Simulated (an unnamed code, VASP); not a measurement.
**One calculation of Ir, two programs**

File INCAR:

```
PREC = Accurate
ENCUT = 520
EDIFF = 1E-6
ISMEAR = 0
SIGMA = 0.1
LREAL = F
LASPH = T
NELM = 100
ALGO = Fast
ISIF = 2
LWAVE = F
LCHARG = T
GGA = PE
LELF = T
LVHAR = T
NBANDS = 46
```

Contents of KPOINTS:

```
regular mesh
0
Gamma
  4 4 4
```

Contents of POSCAR:

```
Ir
1.0
   -3.1624516543      3.1624516543      3.1624516543
    3.1624516543     -3.1624516543      3.1624516543
    3.1624516543      3.1624516543     -3.1624516543
Ir
8
Direct
    0.2060000000      0.2060000000      0.2060000000
    0.5000000000      0.0000000000      0.2940000000
    0.2940000000      0.5000000000      0.0000000000
    0.0000000000      0.2940000000      0.5000000000
    0.7940000000      0.7940000000      0.7940000000
    0.5000000000      0.0000000000      0.7060000000
    0.7060000000      0.5000000000      0.0000000000
    0.0000000000      0.7060000000      0.5000000000
```

Input for the unnamed code:

```yaml
crystal:
  lattice:
    - [-3.1624516543, 3.1624516543, 3.1624516543]
    - [3.1624516543, -3.1624516543, 3.1624516543]
    - [3.1624516543, 3.1624516543, -3.1624516543]
  atoms:
    - { symbol: Ir, position: [0.206, 0.206, 0.206] }
    - { symbol: Ir, position: [0.5, 0.0, 0.294] }
    - { symbol: Ir, position: [0.294, 0.5, 0.0] }
    - { symbol: Ir, position: [0.0, 0.294, 0.5] }
    - { symbol: Ir, position: [0.794, 0.794, 0.794] }
    - { symbol: Ir, position: [0.5, 0.0, 0.706] }
    - { symbol: Ir, position: [0.706, 0.5, 0.0] }
    - { symbol: Ir, position: [0.0, 0.706, 0.5] }
basis:
  ecutwfc: 420
kpoints:
  mp_grid: { grid: [4, 4, 4] }
hamiltonian:
  xc: pbe
scf:
  occupations: { method: gaussian, width: 0.1 }
  lower_state_search: "off"
output:
  forces: true
  stress: true
  eigenvalues: true
```

Alike in both runs: task single point; functional PBE; k mesh 4 × 4 × 4; occupations gaussian, width 0.1 eV; no spin polarisation.

```csv
,VASP,unnamed code
version,VASP 6.6.1,unnamed code
potentials or method,"VASP PAW PBE potentials, release 64 (Ir)","scalar-relativistic, plane waves, PAW"
plane-wave cutoff (eV),520,420
valence electrons in the cell,72,136
```

|  | VASP | unnamed code | unnamed code less VASP |
| --- | --- | --- | --- |
| gap on the k mesh at the Fermi level (eV) | none | none | - |
| rms of the force components (eV/Å) | 3.108 | 3.210 | +0.1017 |

Atom by atom the forces differ by 0.102 eV/Å (rms over components). A gap of «none» marks a metal or a gap that the smearing closes. With one functional, cell and mesh, what is left measures potentials, basis and numerics. The two sets of potentials don't hold the same shells in valence.

Caveats: forces of over 1 eV/Å show positions far from the minimum, so gaps and moduli don't describe the material at rest. The runs have no spin-orbit coupling, so splittings on Ir are missing.
